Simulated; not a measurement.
## Surface calculation: diamond Ge (110), 3 layers

The slab is cut from the diamond crystal, the stable phase, as relaxed on PAW files (22.84 Å³/atom), with 16 Å of vacuum and a dipole correction:

```xyz
6
Lattice="4.0125 0.0000 0.0000 0.0000 5.6745 0.0000 0.0000 0.0000 20.0125" Properties=species:S:1:pos:R:3 pbc="T T T"
Ge    3.0093    0.7093    8.0000
Ge    1.0031    4.9652    8.0000
Ge    1.0031    3.5465   10.0062
Ge    3.0093    2.1279   10.0062
Ge    3.0093    0.7093   12.0125
Ge    1.0031    4.9652   12.0125
```

Computed with an electronic-structure code; functional r²SCAN, scalar-relativistic. Settings: a Γ-centred 8×6×1 k mesh, Fermi–Dirac smearing of 0.02 eV, no spin polarisation. Methods: LAPW: all electrons, basis error target 1 meV/atom; PAW: frozen-core files, cutoff 500 eV.

The bulk energy comes from a cell in the slab's orientation on a 8×6×8 mesh. The surface energy is (E(slab) − N·E(bulk))/2A at zero smearing, the mean of both faces; thin slabs carry quantum-size effects.

The PAW files were made under PBE. Real surfaces of this kind reconstruct, which a 1×1 cell forbids.

As cut, the LAPW slab lies 3.670 eV above 6 atoms of bulk. What surface energy is that?

Over two faces of 22.77 Å² it is 80.6 meV/Å², and times 16.02 J/m² per eV/Å² that gives γ = 1.291 J/m².

```csv
method,γ as cut (J/m²),Φ as cut (eV)
LAPW,1.291,?
```

Fill in "Φ as cut (eV)" for the row "LAPW".

4.68.

What changes if the vacuum is set to 9 Å?

LAPW then gives: no gap, work function 4.70 eV; PAW: no gap, work function 4.69 eV. The program warns that the vacuum is too thin.

A 2p core hole is made on one atom of each kind in every 1×1 cell (PAW hole dataset, neutral cell, valence without spin). What does it cost by layer?

layer 1 1229.32 eV, layer 2 1229.86 eV. Shifts between layers mean more than the absolute values, and a whole layer of holes screens otherwise than one hole.

Time and hardware: 8 timed runs behind this (inputs of 4 to 6 atoms) took 25 s to 10 min of wall time each (median 3.2 min), on 2 threads of Arm Neoverse N1. Launch command: `dft run input.yaml --threads 2 --pin off --max-ram 4096MiB --backend cpu --events-out ev --progress --plain --runs-dir out`. The hosts were shared, and the program was a development build.
